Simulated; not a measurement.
## Structure search for Lu2Si3P

Level of theory: DFT PBE, scalar-relativistic, plane waves, PAW. Settings: cutoff 420 eV, Γ-centred meshes spaced at most about 0.3 Å⁻¹, and about 0.25 Å⁻¹ or finer for metals (2π included), Gaussian smearing. No spin polarisation.

Formation energies are uncorrected and refer to the elements' standard structures at the same level. The references include black phosphorus.

These are static total energies at zero pressure. The comparison covers the computed candidates alone. The reference form of P is held partly by dispersion forces, which this level lacks.

Invented guesses were relaxed alike, and ends that match in structure were merged. ΔE counts from the first row. Coordination counts Lu or Si atoms around P (for each partner element, those within 1.25 times its shortest distance or 1.15 times the sum of covalent radii, where it is the nearest in units of that sum or under 1.3; a plus sign parts groups by distance over the sum of covalent radii). The ends were matched against large subsets of the Crystallography Open Database and the Materials Project, so a missing match doesn't prove that a structure is unreported.

| # | reached from | type and space group | atoms | Å³/atom | coordination | ΔE (meV/atom) | gap on mesh (eV) | in databases |
| --- | --- | --- | --- | --- | --- | --- | --- | --- |
| 1 | Ce2Si3Ni type (P-6m2) | P-6m2 (No. 187) | 6 | 18.2 | P 9 | 0 | 0.00 | no match |
| 2 | Sn3Te2Se type (P-3m1) | P-3m1 (No. 164) | 6 | 19.6 | P 6 | 301 | 0.00 | no match |
| 3 | YSi2Rh3 type (P6/mmm) | P6/mmm (No. 191) | 6 | 19.6 | P 6 | 319 | 0.00 | no match |
| 4 | random cell | I4/mmm (No. 139) | 6 | 22.9 | P 4+2 | 390 | 0.00 | no match |
| 5 | random cell | P4/mmm (No. 123) | 6 | 32.6 | P 4 | 625 | 0.00 | no match |

The lowest: Space group P-6m2 (No. 187), hexagonal, a = 4.117 Å, c = 7.447 Å. Lu has 3 P at 2.99 Å and 9 Si at 2.99–3.05 Å; Si on its first site has 3 Si at 2.38 Å and 6 Lu at 3.05 Å; around Si on its second site lie 3 P at 2.38 Å and 6 Lu at 2.99 Å; Si on its third site has 3 Si at 2.38 Å and 6 Lu at 3.05 Å; around P lie 3 Si at 2.38 Å and 6 Lu at 2.99 Å. Its energy over the elements is −0.44 eV/atom. A negative formation energy is needed for stability but isn't enough: competing phases decide. An observed structure of this formula, if there is one, may be missing.

```
Lu Si P
1.0
     4.11716    0.00000    0.00000
    -2.05858    3.56557    0.00000
     0.00000    0.00000    7.44738
Lu Si P
2 3 1
Direct
  0.33333 0.66667 0.24428
  0.33333 0.66667 0.75572
  0.66667 0.33333 0.50000
  0.00000 0.00000 0.00000
  0.00000 0.00000 0.50000
  0.66667 0.33333 0.00000
```

The second: Space group P-3m1 (No. 164), trigonal, a = 3.462 Å, c = 11.310 Å. Around Lu lie 3 Si at 2.81 Å, 3 Si at 2.98 Å and 6 Lu at 3.46 Å; around Si on a site of symmetry -3m lie 6 Lu at 2.81 Å and 6 Si at 3.46 Å; Si on a site of symmetry 3m has 3 P at 2.48 Å and 3 Lu at 2.98 Å; P is surrounded by 6 Si at 2.48 Å. Counting Lu or Si atoms around P, the first has P 9 and the second has P 6. The first holds Si–Si nets (shortest 2.38 Å); in the second the shortest Si–Si distance is 3.46 Å. Cells relaxed within their symmetry can be saddle points. Some candidate types were left out of the draw beforehand, so a known form may be missing.
